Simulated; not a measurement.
# KCl: one crystal by all-electron and frozen-core methods

The same cell of KCl is computed with full-potential LAPW, frozen-core PAW and datasets made for this crystal, to set the results side by side.

Computed with an electronic-structure code (DFT PBE, scalar-relativistic, unless a step's input says otherwise).

1 further run of the same task is left out (set aside as unsound or not needed).

### 1 The starting structure

The structure is cubic, space group Fm-3m (No. 225). The conventional cell has a = 6.379 Å, b = 6.379 Å, c = 6.379 Å, α = 90.00°, β = 90.00°, γ = 90.00°. Around K (site symmetry m-3m) lie 6 Cl at 3.19 Å. Cl (site symmetry m-3m) has 6 K at 3.19 Å as nearest neighbours.

Structure file:

```cif
data_structure
_symmetry_space_group_name_H-M 'Fm-3m'
_symmetry_Int_Tables_number 225
_cell_length_a 6.3789
_cell_length_b 6.3789
_cell_length_c 6.3789
_cell_angle_alpha 90.000
_cell_angle_beta 90.000
_cell_angle_gamma 90.000
_cell_volume 259.56
loop_
_atom_site_label
_atom_site_type_symbol
_atom_site_symmetry_multiplicity
_atom_site_Wyckoff_symbol
_atom_site_fract_x
_atom_site_fract_y
_atom_site_fract_z
_atom_site_occupancy
K1 K 4 a 0.00000 0.00000 0.00000 1
Cl1 Cl 4 b 0.50000 0.00000 0.00000 1
```

The file gives the conventional cell by its symmetry; the runs use the cell typed in the input.

The cell was relaxed by PAW from a hypothetical start (rocksalt type); it needn't be the stable phase of this composition.

Atoms are numbered in the order of the input: K1, Cl2.

### 2 Full-potential LAPW

File input.yaml:

```yaml
crystal:
  lattice:
    - [0.0, 3.1894571296, 3.1894571296]
    - [3.1894571296, 0.0, 3.1894571296]
    - [3.1894571296, 3.1894571296, 0.0]
  atoms:
    - { symbol: K, position: [0.0, 0.0, 0.0] }
    - { symbol: Cl, position: [0.5, 0.5, 0.5] }
kpoints:
  mp_grid: { grid: [13, 13, 13] }
  band_path:
    path:
      - [0.0, 0.0, 0.0]
      - [0.5, 0.0, 0.5]
      - [0.625, 0.25, 0.625]
      - [0.375, 0.375, 0.75]
      - [0.0, 0.0, 0.0]
      - [0.5, 0.5, 0.5]
      - [0.5, 0.25, 0.75]
      - [0.5, 0.0, 0.5]
    npoints: 8
scf:
  occupations: { method: fermi_dirac, width: 0.05 }
hamiltonian:
  xc: pbe
  pseudopotentials: { kind: all_electron, lapw: { basis_error: 0.00025 } }
output:
  forces: true
  stress: true
  eigenvalues: true
  populations: true
  dos: { projected: true, de: 0.2, e_range: [-14, 8] }
```

### 3 Frozen-core PAW

Changes to input.yaml since step 2:

```diff
@@ -25,3 +25,3 @@
   xc: pbe
-  pseudopotentials: { kind: all_electron, lapw: { basis_error: 0.00025 } }
+  pseudopotentials: { kind: paw }
 output:
@@ -30,3 +30,5 @@
   eigenvalues: true
+  efg: { contact_densities: true }
   populations: true
+  bader: true
   dos: { projected: true, de: 0.2, e_range: [-14, 8] }
```

### 4 Datasets made for this crystal

Changes to input.yaml since step 3:

```diff
@@ -25,3 +25,3 @@
   xc: pbe
-  pseudopotentials: { kind: paw }
+  pseudopotentials: { kind: all_electron, datasets: crystal }
 output:
@@ -31,4 +31 @@
   efg: { contact_densities: true }
-  populations: true
-  bader: true
-  dos: { projected: true, de: 0.2, e_range: [-14, 8] }
```

(Steps that only read results are left out.)

What does the calculation give? Wanted: pressure; gap; Bader charges.

**Answer**, as computed:

| quantity | value |
| --- | --- |
| pressure | LAPW 0.02, PAW 0.02, crystal datasets 0.02 GPa |
| gap (LAPW) | 5.05 eV, direct at Γ |
| Bader charges (PAW) | K1 +0.84, Cl2 -0.84 e |

What this shows: The pressure is within half a GPa of zero, so the volume is close to equilibrium at this level. The gap is 5.05 eV, direct at Γ. It is the Kohn-Sham gap of a semilocal functional, which mostly lies below the gap found in experiment. Measured gap of KCl: 8.68 eV (a printed reference work, monograph). This calculation gives 5.05 eV (-41.8 %). Semilocal functionals fall short of gaps. The calculation has no temperature and no excitons. Cl 3p states make 97 % of the projected weight in the top eV of the valence band. The projection holds only the free atom's occupied shells (K 4s, Cl 3p in this range). PAW lies less than 0.01 GPa from LAPW in pressure and less than 0.01 eV in the gap.

**Sources of the measured values.**

A printed reference work, monograph reports, for a bulk crystal of KCl: band gap 8.68 eV.

Run times: 3 timed runs behind this (inputs of 2 atoms) took 10 to 15 s of wall time each, on one thread (processor not recorded). The program was a development build.
